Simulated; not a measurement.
All numbers below come from DFT PBE, scalar-relativistic, plane waves, PAW. All cells share a 420 eV cutoff and Γ-centred k meshes spaced at most about 0.3 Å⁻¹ (about 0.25 or finer for metals, 2π included). No spin polarisation.

These are static total energies at zero pressure.

Two relaxed structures of Al₅Ni₂Pd₃:

A.

```
Al Ni Pd
1.0
     2.98136    0.00000    0.00000
     0.00000    2.98136    0.00000
     0.00000    0.00000   15.29281
Al Ni Pd
5 2 3
Direct
  0.00000 0.00000 0.81720
  0.00000 0.00000 0.00000
  0.00000 0.00000 0.18280
  0.00000 0.00000 0.39434
  0.00000 0.00000 0.60566
  0.50000 0.50000 0.90821
  0.50000 0.50000 0.09179
  0.50000 0.50000 0.28851
  0.50000 0.50000 0.50000
  0.50000 0.50000 0.71149
```

B.

```
Al Ni Pd
1.0
     2.98125    0.00000    0.00000
     0.00000    2.98125    0.00000
     0.00000    0.00000   15.28689
Al Ni Pd
5 2 3
Direct
  0.00000 0.00000 0.71190
  0.00000 0.00000 0.89417
  0.00000 0.00000 0.10583
  0.00000 0.00000 0.28810
  0.00000 0.00000 0.50000
  0.50000 0.50000 0.80351
  0.50000 0.50000 0.19649
  0.50000 0.50000 0.00000
  0.50000 0.50000 0.39464
  0.50000 0.50000 0.60536
```

Task: Which is lower in energy, and by how much?

Result: They are level within the accuracy (1 meV/atom apart, with B the lower in these runs). A has space group P4/mmm (No. 123), 13.6 Å³/atom and no gap on its mesh; B has space group P4/mmm (No. 123), 13.6 Å³/atom and no gap. In A, around Al on a site of symmetry 4mm lie 4 Ni at 2.53 Å, 4 Pd at 2.66 Å, 1 Al at 2.80 Å, 4 Al at 2.98 Å and 1 Al at 3.24 Å; Ni is surrounded by 8 Al at 2.53 Å, 1 Ni at 2.81 Å, 4 Ni at 2.98 Å and 1 Pd at 3.01 Å; Pd on a site of symmetry 4mm has 8 Al at 2.66 Å, 4 Pd at 2.98 Å, 1 Ni at 3.01 Å and 1 Pd at 3.23 Å; 3 more sites not described. In B, Al on a site of symmetry 4mm has 4 Ni at 2.53 Å, 4 Pd at 2.66 Å, 1 Al at 2.79 Å, 4 Al at 2.98 Å and 1 Al at 3.24 Å; Ni is surrounded by 8 Al at 2.52–2.53 Å, 4 Ni at 2.98 Å and 2 Pd at 3.00–3.03 Å; around Pd on a site of symmetry 4/mmm lie 8 Al at 2.66 Å, 4 Pd at 2.98 Å and 2 Ni at 3.00 Å; 3 more sites not described. Both come from invented guesses. Checks on A: no imaginary mode at Γ (other wave vectors untested). Checks on B: no imaginary mode at Γ (other wave vectors untested).

For metals, differences of a few meV/atom aren't resolved.
